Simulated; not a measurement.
Put SiTe₇ in R3m (No. 160): Si on 3a; Te on 9b, 9b and 3a. This trial cell of SiTe₇ was written down by chemical analogy.

All numbers below come from an electronic-structure code, DFT PBE, scalar-relativistic, plane waves, PAW. Cutoff 420 eV, Γ-centred mesh, Gaussian smearing, no spin polarisation.

Energies over the elements count from the elements' standard structures at the same level, with no fitted energy shifts.

Q: Give the relaxed lattice parameters and positions.

A:

Space group R3m:H (No. 160). a = 8.795 Å, b = 8.795 Å, c = 11.530 Å, α = 90.00°, β = 90.00°, γ = 120.00°
| atom | site | symmetry | x | y | z |
| --- | --- | --- | --- | --- | --- |
| Si | 3a | 3m | 0.3333 | 0.6667 | 0.6442 |
| Te | 9b | .m | 0.1538 | 0.3076 | 0.8529 |
| Te | 9b | .m | 0.5007 | 0.4993 | 0.0129 |
| Te | 3a | 3m | 0.3333 | 0.6667 | 0.1785 |

Si has 3 Te at 2.75 Å; Te on a site of symmetry m is surrounded by 1 Si at 2.75 Å and 4 Te at 3.15–3.23 Å; Te on a second site of symmetry m has 6 Te at 3.15–3.23 Å; Te on a site of symmetry 3m is surrounded by 6 Te at 3.18–3.19 Å. Another local minimum with the same sites may exist.

Q: Where does its energy lie, and is it a metal?

A: The energy over the elements is +0.12 eV/atom and the gap on the 6×6×6 mesh of the 8-atom cell is 0 eV (a metal). The separate elements lie lower, so it is unstable against them.

The last run used Gaussian smearing of 0.10 eV. These runs have no spin–orbit coupling, which can matter for Te. The reference form of Te is held partly by dispersion forces, which this level lacks. Symmetry constrained the relaxation, so the result can be a saddle point.

Timing: of two of the runs behind this (PBE cell relaxation; inputs of 8 atoms), the shorter took 56 s of wall time and the longer 6 min, on one thread of Intel Xeon Platinum 8259CL (Skylake/Cascade Lake). Launch command: `dft run input.yaml --threads 1 --pin off --max-ram 2560MiB --backend cpu --events-out ev --progress --plain --runs-dir out`. The hosts were shared, so the times are rough. The program was a development build.
